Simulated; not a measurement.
input.yaml

```yaml
crystal:
  lattice:
    - [1.8799878555, 1.0854114945, 3.3276505757]
    - [-1.8799878555, 1.0854114945, 3.3276505757]
    - [0.0, -2.1708229889, 3.3276505757]
  atoms:
    - { symbol: As, position: [0.7695128177, 0.7695128177, 0.7695128177] }
    - { symbol: As, position: [0.2304871823, 0.2304871823, 0.2304871823] }
hamiltonian:
  xc: lda
  pseudopotentials:
    kind: paw
    paw:
      As: "pseudopotentials/As.paw"
basis:
  ecutwfc: 420
  fft_grid_basis: typed
kpoints:
  mp_grid: { grid: [17, 17, 17], shift: [0, 0, 0] }
magnetization:
  spin_polarized: false
scf:
  occupations: { method: fermi_dirac, width: 0.1 }
```

Terminal output

```
Warning: the record states the generating functional pbe (its physics header spells it `PBE`), which answers neither for hamiltonian.xc's functional nor for the lda family's — results may be inconsistent (PPs are generated against a specific XC)
Engine: dft, x86_64-unknown-linux-gnu
Pseudopotentials: kind: paw
Pseudopotential: As, paw, valence charge 15, recommended cutoff 420 eV (normal) 
Functional definition: SPW92
  exchange = slater_x
  correlation = pw_c
Crystal: 2 atoms, lattice volume = 40.742 Å³
Basis set: ecut = 420 eV, 773 PW (Γ)
Bands: 19, of which v1, the nominal top of the filled ones, is band 15 counted from 1 (14 counted from 0)
Symmetry: 12 space group operations
Space group: R-3m (ITA 166), of the structure as read, at distance tolerance 3.4e-5 Å
k-points: 489 of 4913
Non-local potential: As, projectors of the file, l = 0: 2, l = 1: 2, l = 2: 3, l = 3: 1
PAW form: soft (Blöchl's): semilocal exchange-correlation on the pseudo side does not see the compensation charge
PAW frozen core: As, regenerated for the run's functional, and the local potential with it (the file was generated under x = pbe(κ = 0.804, μ = 0.2195149727645171), c = pbe(β = 0.06672455060314922))
PAW one-centre angular grid: As, 590 points (default); XC on 64 Gauss nodes
Initial density: superposition of atomic densities (neutral atoms: chi_scale 0, normalization atom), corrected by the library's trained network
Initial wavefunctions: pseudopotential atomic-orbital guess
Functional: x = slater, c = lda
SCF iter   1: F=—  HF=-9547.347843 eV  |F-HF|=—  |Δ(HF+E_count)|=         —  Δρ=5.02e-3  dr2=5.23e-3  ethr=1.77e-3  ⟨swp⟩=5.3  Hψ=43748  notcnv=0
SCF iter   2: F=—  HF=-9547.345676 eV  |F-HF|=—  |Δ(HF+E_count)|=   2.17e-3  Δρ=2.95e-3  dr2=2.13e-3  ethr=1.74e-5  ⟨swp⟩=1.1  Hψ=13296  notcnv=0
SCF iter   3: F=—  HF=-9547.344874 eV  |F-HF|=—  |Δ(HF+E_count)|=   8.03e-4  Δρ=4.31e-4  dr2=9.56e-5  ethr=7.10e-6  ⟨swp⟩=2.0  Hψ=11679  notcnv=0
SCF iter   4: F=—  HF=-9547.344813 eV  |F-HF|=—  |Δ(HF+E_count)|=   6.10e-5  Δρ=1.77e-4  dr2=1.09e-5  ethr=3.19e-7  ⟨swp⟩=2.8  Hψ=17042  notcnv=0
SCF iter   5: F=—  HF=-9547.344807 eV  |F-HF|=—  |Δ(HF+E_count)|=   5.46e-6  Δρ=3.79e-5  dr2=5.60e-7  ethr=3.62e-8  ⟨swp⟩=2.0  Hψ=16630  notcnv=0
SCF iter   6: F=—  HF=-9547.344807 eV  |F-HF|=—  |Δ(HF+E_count)|=   4.55e-7  Δρ=1.37e-5  dr2=1.21e-7  ethr=3.33e-10  ⟨swp⟩=3.0  Hψ=25934  notcnv=0
SCF iter   7: F=-9547.344807 eV  HF=-9547.344807 eV  |F-HF|=2.69e-9  |Δ(HF+E_count)|=   5.32e-8  Δρ=4.56e-6  dr2=1.33e-8  ethr=3.33e-10  ⟨swp⟩=3.0  Hψ=22651  notcnv=0
SCF 1 converged in 7 iterations: F = -9547.344807 eV  dr2 = 1.33e-8
SCF converged after 7 iterations
Free energy (F): -9547.344807 eV
Harris-Foulkes:  -9547.344807 eV  (|F-HF|=2.69e-9)
Internal energy: -9547.337137 eV  (E = F + TS)
E sigma→0 (E₀):  -9547.340972 eV
Entropy (-TS):   -0.007670 eV (-3.835 meV/atom)
Fermi energy:    11.284581 eV
--- Per-component energies (eV) ---
  E_band       = -454.229421
  E_kinetic    = 207.310641
  E_local      = -3223.968038  (includes V_loc(G=0)·N_el)
  E_nonlocal   = -1330.782924
  E_hartree    = 1798.874381
  E_xc         = -158.786071
  E_vxc        = -160.157875  (∫ρ·V_xc dr)
  E_paw        = -3506.215974  (= ΣΔE_a)
  E_vpaw       = 455.622796  (= ΣTr[D̂ρ^β])
  E_aug_tail   = 0.000017  (compensation charges beyond the density's cutoff)
  E_ewald      = -3337.919629
  E_core_change = 4.150460  (= ΣΔE_core)
  E_smearing   = -0.007670  (= −TS)
  E_closure    = 0.000000  (closes the sum)
  Σ components = -9547.344807   (vs F -9547.344807, Δ=0.00e0)
```

Time and hardware: a run of the calculation behind this (2 atoms in its input) took 1.7 s (wall time) on 4 threads (processor not recorded). The program was a development build.
